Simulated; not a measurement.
`CCCN` → `[CH2]` (triplet) + `CCN` at 600 K and 1 bar (formal loss of a carbene).

Computed with an electronic-structure code on PBE0-D4/def2-TZVP structures; ΔE is electronic, products minus reactants. CCSD(T)/CBS is the MP2 limit (def2-TZVPP, def2-QZVPP) plus CCSD(T) − MP2 in def2-TZVPP, frozen cores. This one scheme is used for every species. Triplets are unrestricted, without spin–orbit coupling. Each species was taken in one conformer, which may not be the lowest.

```
          species  CCSD(T)/CBS energy (Eh)  H − E (kJ/mol)  S (J/(mol·K))
           `CCCN`               -174.27758           373.7          387.8
`[CH2]` (triplet)                -39.09499            66.5          220.8
            `CCN`               -135.01652           286.3          335.4
```

H − E and S are ideal-gas, rigid-rotor, harmonic terms from PBE0-D4/def2-TZVP, for one conformer and one mirror image of each species, with the whole ground term of open shells counted as degenerate. 1 Eh = 2625.50 kJ/mol, R = 8.31446 J/(mol·K).

Task: By hand: ΔE, ΔH, ΔS and ΔG.

Result: ΔE = (-39.09499) + (-135.01652) − (-174.27758) = 0.16607 Eh = 436.0 kJ/mol. Δ(H − E) = 66.5 + 286.3 − 373.7 = -20.9, so ΔH = 415.1 kJ/mol. ΔS = 220.8 + 335.4 − 387.8 = 168.4 J/(mol·K). ΔG = 415.1 − 600 × (168.4)/1000 = 314.1 kJ/mol.

Task: By hand: the equilibrium constant, and the temperature at which ΔG would vanish if ΔH and ΔS stayed fixed.

Result: log₁₀ K = −ΔG/(RT ln 10) = -27.3. ΔG = 0 at ΔH/ΔS = 2465 K.

The number of gas molecules changes by +1, which sets the sign of ΔS. A doubt of 5 kJ/mol in ΔE shifts log₁₀ K by 0.4 here. Other conformers and mirror images would add mixing entropy, several J/(mol·K) or more a flexible species. A triplet takes part, so the spin changes. These are equilibria of isolated gas molecules and say nothing of rates. Largest T1 diagnostic: 0.011 (customary marks: 0.02 for closed shells, 0.045 for open ones).

Wall-clock times of runs on species here (3 to 13 atoms): PBE0-D4/def2-TZVPP single point (3 runs), 0.5 to 1.9 s each on 2 to 4 threads; CCSD(T)/def2-QZVPP single point, 5.5 s on 2 threads; PBE0-D4/def2-TZVP relaxation (3 runs), 2.4 to 13 s each on 2 to 4 threads; MP2/def2-QZVPP single point (2 runs), 8.5 to 17 s each on 2 to 4 threads; CCSD(T)/def2-TZVPP single point (3 runs), 1 to 87 s each on 2 to 4 threads; PBE0-D4/def2-TZVP vibrational analysis (3 runs), 1.9 s to 1.7 min each on 2 to 4 threads. They ran on AMD EPYC 7R13 or Arm Neoverse V2 (where recorded). Some hosts were shared, and the program was a development build.
